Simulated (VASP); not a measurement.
VASP 6.6.1, PBE single-point calculation, Mg2Sn (antifluorite)

INCAR

```
SIGMA = 0.02
EDIFF = 1E-7
ISMEAR = -1
NSW = 0
IBRION = -1
NBANDS = 16
PREC = Accurate
LASPH = .TRUE.
LREAL = .FALSE.
LWAVE = .FALSE.
NELM = 120
ENCUT = 520
GGA = PE
ISIF = 2
LCHARG = .FALSE.
```

KPOINTS

```
KPOINTS created by Atomic Simulation Environment
0
Gamma
6 6 6
0 0 0
```

KPOINTS_OPT

```
special points
6
Reciprocal
0.0000000000 0.0000000000 0.0000000000 1
0.5000000000 0.0000000000 0.5000000000 1
0.5000000000 0.2500000000 0.7500000000 1
0.3750000000 0.3750000000 0.7500000000 1
0.5000000000 0.5000000000 0.5000000000 1
0.6250000000 0.2500000000 0.6250000000 1
```

POSCAR

```
Sn Mg
 1.0000000000000000
     0.0000000000000000    3.3799352828128368    3.3799352828128368
     3.3799352828128368   -0.0000000000000000    3.3799352828128368
     3.3799352828128368    3.3799352828128368    0.0000000000000000
 Sn  Mg
   1   2
Cartesian
 -0.0000000000000000  0.0000000000000000 -0.0000000000000000
  1.6899676414064184  1.6899676414064184  1.6899676414064184
  5.0699029242192548  5.0699029242192548  5.0699029242192548
```

VASP ran with the recommended PBE PAW datasets (18 valence electrons in the cell).

Command

```
mpirun -np 1 vasp_std
```

From OUTCAR

```
k-points           NKPTS =     16   k-points in BZ     NKDIM =     16   number of bands    NBANDS=     16

   NELECT =      18.0000    total number of electrons

   dimension x,y,z NGX =    36 NGY =   36 NGZ =   36
   dimension x,y,z NGXF=    72 NGYF=   72 NGZF=   72

  energy-cutoff  :      520.00
  volume of cell :       77.22
      direct lattice vectors                 reciprocal lattice vectors
     0.000000000  3.379935283  3.379935283    -0.147931827  0.147931827  0.147931827
     3.379935283  0.000000000  3.379935283     0.147931827 -0.147931827  0.147931827
     3.379935283  3.379935283  0.000000000     0.147931827  0.147931827 -0.147931827

 k-points in reciprocal lattice and weights: KPOINTS created by Atomic Simulation Env
   0.00000000  0.00000000  0.00000000       0.005
   0.16666667  0.00000000  0.00000000       0.037
   0.33333333  0.00000000  0.00000000       0.037
   0.50000000  0.00000000  0.00000000       0.019
   0.16666667  0.16666667  0.00000000       0.028
   0.33333333  0.16666667  0.00000000       0.111
   0.50000000  0.16666667  0.00000000       0.111
  -0.33333333  0.16666667  0.00000000       0.111
   ...

 E-fermi :   4.2093

 k-point     1 :       0.0000    0.0000    0.0000
  band No.  band energies     occupation
      1     -16.6781      2.00000
      2     -16.6781      2.00000
      3     -16.6781      2.00000
      4     -16.6396      2.00000
      5     -16.6396      2.00000
      6      -4.8221      2.00000
      7       4.2903      0.03434
      8       4.2903      0.03434
      9       4.2903      0.03434
     10       5.7110      0.00000
     11       6.4316      0.00000
     12       6.4316      0.00000
     13       6.4316      0.00000
     14       8.3152      0.00000
     15       9.7378      0.00000
     16       9.7378      0.00000

 k-point     2 :       0.1667    0.0000    0.0000
  band No.  band energies     occupation
      1     -16.6779      2.00000
      2     -16.6772      2.00000
      3     -16.6772      2.00000
      4     -16.6395      2.00000
      5     -16.6395      2.00000
      6      -4.5991      2.00000
      7       2.4365      2.00000
      8       3.9890      1.99997
      9       3.9890      1.99997
     10       5.6512      0.00000
     11       6.8599      0.00000
     12       6.8599      0.00000
     13       7.7152      0.00000
     14       8.6883      0.00000
     15       8.6883      0.00000
     16       9.2173      0.00000

 k-point     3 :       0.3333    0.0000    0.0000
  band No.  band energies     occupation
      1     -16.6776      2.00000
      2     -16.6756      2.00000
      3     -16.6756      2.00000
      4     -16.6391      2.00000
      5     -16.6391      2.00000
      6      -4.0094      2.00000
      7       0.4170      2.00000
      8       3.6004      2.00000
      9       3.6004      2.00000
     10       5.1288      0.00000
     11       6.7387      0.00000
     12       6.7387      0.00000
     13       8.5445      0.00000
     14       9.5004      0.00000
     15       9.5004      0.00000
     16       9.8886      0.00000

 k-point     4 :       0.5000    0.0000    0.0000
  band No.  band energies     occupation
      1     -16.6774      2.00000
      2     -16.6748      2.00000
      3     -16.6748      2.00000
      4     -16.6389      2.00000
      5     -16.6389      2.00000
      6      -3.5568      2.00000
      7      -0.5311      2.00000
      8       3.4563      2.00000
      9       3.4563      2.00000
     10       4.9508      0.00000
     11       6.5003      0.00000
     12       6.5003      0.00000
     13       8.2346      0.00000
     14      11.1830      0.00000
     15      11.1830      0.00000
     16      11.8046      0.00000

 k-point     5 :       0.1667    0.1667    0.0000
  band No.  band energies     occupation
      1     -16.6789      2.00000
      2     -16.6764      2.00000
      3     -16.6764      2.00000
      4     -16.6401      2.00000
      5     -16.6388      2.00000
      6      -4.5238      2.00000
      7       2.6591      2.00000
      8       3.4214      2.00000
      9       3.4214      2.00000
     10       5.4389      0.00000
     11       6.7273      0.00000
     12       7.7456      0.00000
     13       7.7456      0.00000
     14       8.1082      0.00000
     15       9.9006      0.00000
     16      10.0418      0.00000

 k-point     6 :       0.3333    0.1667    0.0000
  band No.  band energies     occupation
      1     -16.6788      2.00000
      2     -16.6751      2.00000
      3     -16.6747      2.00000
      4     -16.6402      2.00000
      5     -16.6383      2.00000
      6      -4.0468      2.00000
      7       1.0581      2.00000
      8       2.7558      2.00000
      9       3.0138      2.00000
     10       5.4529      0.00000
     11       6.6680      0.00000
     12       7.3570      0.00000
     13       8.0240      0.00000
     14      10.1410      0.00000
     15      10.3692      0.00000
     16      10.3949      0.00000

 k-point     7 :       0.5000    0.1667    0.0000
  band No.  band energies     occupation
      1     -16.6775      2.00000
      2     -16.6748      2.00000
      3     -16.6739      2.00000
      4     -16.6397      2.00000
      5     -16.6384      2.00000
      6      -3.4695      2.00000
      7      -0.2153      2.00000
      8       2.1355      2.00000
      9       3.0013      2.00000
     10       5.3482      0.00000
     11       6.9765      0.00000
     12       7.4517      0.00000
     13       8.5213      0.00000
     14       9.8311      0.00000
     15      11.1918      0.00000
     16      11.6228      0.00000

 k-point     8 :      -0.3333    0.1667    0.0000
  band No.  band energies     occupation
      1     -16.6768      2.00000
      2     -16.6754      2.00000
      3     -16.6747      2.00000
      4     -16.6391      2.00000
      5     -16.6390      2.00000
      6      -3.6341      2.00000
      7       0.1156      2.00000
      8       1.9243      2.00000
      9       3.3795      2.00000
     10       5.6685      0.00000
     11       6.9486      0.00000
     12       7.1985      0.00000
     13       9.0462      0.00000
     14       9.1266      0.00000
     15      10.1157      0.00000
     16      11.1056      0.00000

 k-point     9 :      -0.1667    0.1667    0.0000
  band No.  band energies     occupation
      1     -16.6777      2.00000
      2     -16.6764      2.00000
      3     -16.6758      2.00000
      4     -16.6397      2.00000
      5     -16.6389      2.00000
      6      -4.2476      2.00000
      7       1.5417      2.00000
      8       2.4301      2.00000
      9       3.9425      2.00000
     10       6.2360      0.00000
     11       6.9756      0.00000
     12       7.0511      0.00000
     13       7.6834      0.00000
     14       7.8659      0.00000
     15      10.3775      0.00000
     16      10.5286      0.00000

 k-point    10 :       0.3333    0.3333    0.0000
  band No.  band energies     occupation
      1     -16.6806      2.00000
      2     -16.6730      2.00000
      3     -16.6730      2.00000
      4     -16.6412      2.00000
      5     -16.6372      2.00000
      6      -3.7167      2.00000
      7       0.7495      2.00000
      8       2.5057      2.00000
      9       2.5057      2.00000
     10       4.4686      0.00000
     11       5.0641      0.00000
     12       9.7748      0.00000
     13       9.7748      0.00000
     14      10.6660      0.00000
     15      10.9023      0.00000
     16      12.5934      0.00000

 k-point    11 :       0.5000    0.3333    0.0000
  band No.  band energies     occupation
      1     -16.6800      2.00000
      2     -16.6726      2.00000
      3     -16.6721      2.00000
      4     -16.6411      2.00000
      5     -16.6371      2.00000
      6      -3.2253      2.00000
      7       0.0669      2.00000
      8       1.4309      2.00000
      9       2.4055      2.00000
     10       4.5758      0.00000
     11       5.8186      0.00000
     12       9.5061      0.00000
     13       9.5208      0.00000
     14      11.3811      0.00000
     15      11.7564      0.00000
     16      12.6536      0.00000

 k-point    12 :      -0.3333    0.3333    0.0000
  band No.  band energies     occupation
      1     -16.6775      2.00000
      2     -16.6743      2.00000
      3     -16.6729      2.00000
      4     -16.6400      2.00000
      5     -16.6381      2.00000
      6      -3.1801      2.00000
      7       0.4120      2.00000
      8       0.4359      2.00000
      9       2.7466      2.00000
     10       4.9312      0.00000
     11       8.1597      0.00000
     12       8.9186      0.00000
     13       9.1550      0.00000
     14       9.1918      0.00000
     15       9.2213      0.00000
     16      12.4626      0.00000

 ...

  Total        0.4404427      0.4404427      0.4404427     -0.0000000      0.0000000     -0.0000000
  in kB        9.1378671      9.1378671      9.1378671     -0.0000000      0.0000000     -0.0000000
  external PRESSURE =       9.1378671 kB  Pullay stress =       0.0000000 kB

 POSITION                                       TOTAL-FORCE (eV/Angst)
 -----------------------------------------------------------------------------------
      0.00000      0.00000      0.00000        -0.000000     -0.000000      0.000000
      1.68997      1.68997      1.68997        -0.000000     -0.000000     -0.000000
      5.06990      5.06990      5.06990         0.000000      0.000000      0.000000
 -----------------------------------------------------------------------------------
    total drift:                               -0.000000      0.000000      0.000000

  FREE ENERGIE OF THE ION-ELECTRON SYSTEM (eV)
  ---------------------------------------------------
  free  energy   TOTEN  =        -7.4021919707 eV

  energy  without entropy=       -7.4020949755  energy(sigma->0) =       -7.40214347
```

The gap between bands v and c is -0.16 eV (bands overlap: a metal). The least direct gap is 1.42 eV. The pressure is 0.9 GPa.

Band v is the last that the valence electrons fill when counted band by band, and c is the next.

The run took about 27 s on one core of a shared host (Intel Xeon Platinum 8488C) and held 0.22 GiB at most.
